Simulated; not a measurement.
An input:

```yaml
crystal:
  lattice:
    - [2.4067479196, 0.0, 0.0]
    - [0.0, 2.4067479196, 0.0]
    - [0.0, 0.0, 2.4067479196]
  atoms:
    - { symbol: Cu, position: [0.0, 0.0, 0.0] }
hamiltonian:
  xc: pbe
  pseudopotentials:
    kind: paw_fr
    paw:
      Cu: "pseudopotentials/Cu.paw"
basis:
  ecutwfc: 420
  fft_grid_basis: typed
kpoints:
  mp_grid: { grid: [13, 13, 13], shift: [0, 0, 0] }
magnetization:
  noncollinear: true
  spin_orbit: true
scf:
  occupations: { method: fermi_dirac, width: 0.1 }
```

Terminal output

```
Engine: dft, x86_64-unknown-linux-gnu
Pseudopotentials: kind: paw_fr
Pseudopotential: Cu, paw_fr, valence charge 19, recommended cutoff 420 eV (normal) 
Functional definition: PBE
  parameter kappa = 0.804
  parameter beta = 0.06672455060314922
  exchange = pbe_x(kappa = kappa, mu = beta*pi^2/3)
  correlation = pbe_c(beta = beta)
non-collinear run that drives no moment, with spin-orbit: no starting moment large enough to seed its density (crystal.atoms[].spin), no starting occupations that ask for one, no magnetisation constraint and no magnetic field, so the semilocal B_xc is pinned to zero
Crystal: 1 atoms, lattice volume = 13.941 Å³
Basis set: ecut = 420 eV, 257 PW (Γ)
Bands: 28, of which v1, the nominal top of the filled ones, is band 19 counted from 1 (18 counted from 0)
Symmetry: 48 space group operations + 48 with time reversal
Magnetic group: BNS 221.93 (UNI 1595), of the structure as read, at distance tolerance 2.4e-5 Å
k-points: 84 of 2197
Projection manifold: j_resolved (fully-relativistic pseudo-atomic orbitals)
Non-local potential: Cu, projectors of the file, l = 0: 3, l = 1: 4, l = 2: 6, l = 3: 2
PAW form: soft (Blöchl's): semilocal exchange-correlation on the pseudo side does not see the compensation charge
PAW one-centre angular grid: Cu, 590 points (default); XC on 64 Gauss nodes
Initial density: superposition of atomic densities (chi_scale 0.1, normalization cell)
Initial wavefunctions: pseudopotential atomic-orbital guess
Functional: x = pbe(κ = 0.804, μ = 0.2195149727645171), c = pbe(β = 0.06672455060314922)
SCF iter   1: F=—  HF=-6625.821755 eV  |F-HF|=—  |Δ(HF+E_count)|=         —  Δρ=2.26e-1  dr2=4.47e0  dr2_m=0.00e0 (ungated)  ethr=3.10e-3  |M|=0.00e0 ∫|m|=0.00e0 μB  |m|>n=0.0e0 m-floor=0.0e0 τ_xc=0.0e0  β_m=0.30  ⟨swp⟩=6.1  Hψ=5363  notcnv=0  defer=54
SCF iter   2: F=—  HF=-6625.235243 eV  |F-HF|=—  |Δ(HF+E_count)|=   5.87e-1  Δρ=3.39e-2  dr2=1.67e-1  dr2_m=0.00e0 (ungated)  ethr=3.10e-3  |M|=0.00e0 ∫|m|=0.00e0 μB  |m|>n=0.0e0 m-floor=0.0e0 τ_xc=0.0e0  β_m=0.31  ⟨swp⟩=3.6  Hψ=2639  notcnv=0  defer=218
SCF iter   3: F=—  HF=-6625.127137 eV  |F-HF|=—  |Δ(HF+E_count)|=   1.08e-1  Δρ=2.66e-2  dr2=9.82e-2  dr2_m=0.00e0 (ungated)  ethr=8.79e-4  |M|=0.00e0 ∫|m|=0.00e0 μB  |m|>n=0.0e0 m-floor=0.0e0 τ_xc=0.0e0  β_m=0.49  ⟨swp⟩=3.0  Hψ=1971  notcnv=0  defer=218
SCF iter   4: F=—  HF=-6625.069717 eV  |F-HF|=—  |Δ(HF+E_count)|=   5.74e-2  Δρ=8.30e-3  dr2=3.30e-3  dr2_m=0.00e0 (ungated)  ethr=5.17e-4  |M|=0.00e0 ∫|m|=0.00e0 μB  |m|>n=0.0e0 m-floor=0.0e0 τ_xc=0.0e0  β_m=0.73  ⟨swp⟩=2.0  Hψ=1780  notcnv=0  defer=218
SCF iter   5: F=—  HF=-6625.074198 eV  |F-HF|=—  |Δ(HF+E_count)|=   4.48e-3  Δρ=4.73e-3  dr2=1.75e-3  dr2_m=0.00e0 (ungated)  ethr=1.74e-5  |M|=0.00e0 ∫|m|=0.00e0 μB  |m|>n=0.0e0 m-floor=0.0e0 τ_xc=0.0e0  β_m=0.75  ⟨swp⟩=2.0  Hψ=1829  notcnv=0  defer=218
SCF iter   6: F=—  HF=-6625.073973 eV  |F-HF|=—  |Δ(HF+E_count)|=   2.25e-4  Δρ=5.87e-4  dr2=2.71e-5  dr2_m=0.00e0 (ungated)  ethr=9.22e-6  |M|=0.00e0 ∫|m|=0.00e0 μB  |m|>n=0.0e0 m-floor=0.0e0 τ_xc=0.0e0  β_m=0.88  ⟨swp⟩=2.1  Hψ=1445  notcnv=0  defer=218
SCF iter   7: F=—  HF=-6625.073964 eV  |F-HF|=—  |Δ(HF+E_count)|=   9.26e-6  Δρ=8.18e-5  dr2=5.92e-7  dr2_m=0.00e0 (ungated)  ethr=1.43e-7  |M|=0.00e0 ∫|m|=0.00e0 μB  |m|>n=0.0e0 m-floor=0.0e0 τ_xc=0.0e0  β_m=0.80  ⟨swp⟩=2.3  Hψ=1489  notcnv=0  defer=218
SCF iter   8: F=-6625.073964 eV  HF=-6625.073964 eV  |F-HF|=1.46e-8  |Δ(HF+E_count)|=   1.13e-7  Δρ=1.41e-5  dr2=1.66e-8  dr2_m=0.00e0 (ungated)  ethr=5.26e-10  |M|=0.00e0 ∫|m|=0.00e0 μB  |m|>n=0.0e0 m-floor=0.0e0 τ_xc=0.0e0  ⟨swp⟩=2.3  Hψ=2437  notcnv=0
SCF 1 converged in 8 iterations: F = -6625.073964 eV  dr2 = 1.66e-8
SCF converged after 8 iterations
Magnetization: |M| = 0.0000 μB,  M = (+0.0000, +0.0000, +0.0000) μB
Absolute magnetization: 0.0000 μB (∫|m|)
  site 0: m = (+0.0000, +0.0000, +0.0000) μB, |m| = 0.0000 μB  (R = 0.99 Å)
Free energy (F): -6625.073964 eV
Harris-Foulkes:  -6625.073964 eV  (|F-HF|=1.46e-8)
Internal energy: -6625.062309 eV  (E = F + TS)
E sigma→0 (E₀):  -6625.068137 eV
Entropy (-TS):   -0.011654 eV (-11.654 meV/atom)
Fermi energy:    13.300132 eV
--- Per-component energies (eV) ---
  E_band       = -416.535595
  E_kinetic    = 299.825729
  E_local      = -4459.404100  (includes V_loc(G=0)·N_el)
  E_nonlocal   = 391.901585
  E_hartree    = 1960.817373
  E_xc         = -88.640890
  E_vxc        = -114.319286  (∫ρ·V_xc dr)
  E_paw        = -1665.459995  (= ΣΔE_a)
  E_vpaw       = -456.186147  (= ΣTr[D̂ρ^β])
  E_aug_tail   = 0.000376  (compensation charges beyond the density's cutoff)
  E_ewald      = -3064.102388
  E_smearing   = -0.011654  (= −TS)
  E_closure    = -0.000000  (closes the sum)
  Σ components = -6625.073964   (vs F -6625.073964, Δ=0.00e0)
```

Timing: the run behind this needed 8.5 s of wall time on one thread (processor not recorded). The program was a development build.
